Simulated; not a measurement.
The calculation used DFT PBE, scalar-relativistic, plane waves, PAW. Settings: cutoff 420 eV, Γ-centred meshes spaced at most about 0.3 Å⁻¹, and about 0.25 Å⁻¹ or finer for metals (2π included), Gaussian smearing. Spin is collinear in cells that carry moments; the others ran without spin or lost their moments.

All energies are static (0 K, no zero-point motion).

**Question.** Order these relaxed structures of LuPd₂O₂ by energy, lowest first, with the energy over the lowest of them.
A. (parallel moments up to 0.4 μB) Space group Immm (No. 71), orthorhombic, a = 3.186 Å, b = 5.681 Å, c = 7.994 Å. Lu is surrounded by 4 O at 2.17 Å, 8 Pd at 3.04–3.17 Å and 2 Lu at 3.19 Å; around Pd lie 4 O at 2.53 Å, 1 Pd at 2.81 Å, 2 O at 2.98 Å, 4 Lu at 3.04–3.17 Å and 2 Pd at 3.19 Å; O is surrounded by 2 Lu at 2.17 Å and 4 Pd at 2.53 Å.
B. (no moments) Space group I4/mmm (No. 139), tetragonal, a = 4.273 Å, c = 8.443 Å. Around Lu lie 4 O at 2.14 Å, 2 Pd at 2.85 Å and 8 Pd at 3.32 Å; Pd is surrounded by 4 O at 2.54 Å, 1 Pd at 2.73 Å, 1 Lu at 2.85 Å and 4 Lu at 3.32 Å; O has 2 Lu at 2.14 Å and 4 Pd at 2.54 Å.
C. (parallel moments up to 0.4 μB) Space group P4/mmm (No. 123), tetragonal, a = 3.172 Å, c = 8.177 Å. Around Lu lie 4 O at 2.24 Å and 8 Pd at 3.15 Å; around Pd lie 1 O at 1.88 Å, 1 O at 2.21 Å and 4 Lu at 3.15 Å; around O on its first site lie 2 Pd at 2.21 Å and 4 Lu at 2.24 Å; around O on its second site lie 2 Pd at 1.88 Å.

**Answer.** C (0 meV/atom), B (18 meV/atom), A (86 meV/atom). Counting O atoms around Lu and Pd (those within 1.25 times the shortest such distance or 1.15 times the sum of covalent radii; a plus sign parts nearer from farther groups; the shortest distance is added where it is long for a bond): C has Lu 4, Pd 1+1; B has Lu 4, Pd 4 from 2.5 Å; A has Lu 4, Pd 4+2 from 2.5 Å. All come from invented guesses. The lowest form computed isn't among them: it has space group P-3m1 (No. 164), 14.6 Å³/atom and lies 0.39 eV/atom below the best shown.

For metals, differences of a few meV/atom aren't resolved. In I4/mmm an odd number of electrons in the primitive cell allows no gap without spin; a larger cell or a magnetic state could open one. A magnetic state wasn't ruled out in cells without spin, among them I4/mmm. Another magnetic order may lie lower. Cells relaxed within their symmetry can be saddle points. Some structure types and database cells were kept out of the candidates from the start, so a known form may be missing.
